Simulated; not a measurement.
# A trial form of Al₃N

These are results of DFT PBE, scalar-relativistic, plane waves, PAW, not measurements. Cutoff 420 eV, Gaussian smearing, Γ-centred meshes. Cell and atoms relax first on a coarse mesh, the cell is then made exact in the group found at 0.06 to 0.08 Å, and last on a converged mesh; the steps can't lower the symmetry of their start. No spin polarisation.

This trial cell of Al₃N was written down by chemical analogy (P3m1, No. 156). Its size is a guess.

```xyz
8
Lattice="3.0000 0.0000 0.0000 -1.5000 2.5981 0.0000 0.0000 0.0000 13.9600" Properties=species:S:1:pos:R:3 pbc="T T T"
Al    0.0000    1.7321    2.5268
Al    0.0000    0.0000    0.0000
Al    0.0000    0.0000    5.0535
Al    0.0000    1.7321    7.2732
Al    1.5000    0.8660    9.5068
Al    0.0000    1.7321   11.7264
N     0.0000    0.0000    3.0991
N     0.0000    1.7321    0.6003
```

Formation energies are uncorrected and refer to the elements' standard structures at the same level (N₂ as a molecule).

Question: What does it relax into?

Answer: The symmetry stays P3m1 (No. 156). The volume per atom grows by 5.0 %, from 13.6 to 14.3 Å³. The shortest distance goes from 1.82 Å (Al–N) to 1.86 Å (Al–N). Conventional cell: a = 3.035 Å, c = 14.330 Å. Al on its first site is surrounded by 4 N at 1.86–1.91 Å; around Al on its second site lie 3 N at 1.89 Å and 12 Al at 3.01–3.14 Å; Al on its third site has 1 N at 1.92 Å and 3 Al at 2.79 Å; Al on its fourth site is surrounded by 12 Al at 2.79–3.03 Å; around N on its first site lie 4 Al at 1.86–1.92 Å; 3 more sites not described.

```
Al N
1.0
     3.03467    0.00000    0.00000
    -1.51733    2.62810    0.00000
     0.00000    0.00000   14.33020
Al N
6 2
Direct
  0.33333 0.66667 0.18397
  0.00000 0.00000 0.00240
  0.00000 0.00000 0.36277
  0.33333 0.66667 0.51442
  0.66667 0.33333 0.67533
  0.33333 0.66667 0.83155
  0.00000 0.00000 0.22855
  0.33333 0.66667 0.05102
```

Question: Give its energy and gap.

Answer:

- Energy over the elements: −0.51 eV/atom
- Gap on the 12×12×2 mesh of the 8-atom cell: 0 eV (a metal)

Whether it is stable depends on the other phases of the system, which aren't compared here.

The last run used Gaussian smearing of 0.10 eV. A later test with randomly moved atoms led to a structure 9 meV/atom lower, so this end is a saddle point or a shallow minimum.

Wall-clock times with 8 atoms in the input, where recorded: PBE single point (2 runs), 16 to 17 s each; PBE cell relaxation (2 runs), 21 to 56 s each. They ran on one thread of Intel Xeon at 2.7 GHz. Launch command: `dft run input.yaml --threads 1 --pin off --max-ram 2560MiB --backend cpu --events-out ev --progress --plain --runs-dir out`. The times give a sense of scale, and aren't a controlled comparison. The hosts were shared with other jobs. The program was a development build.
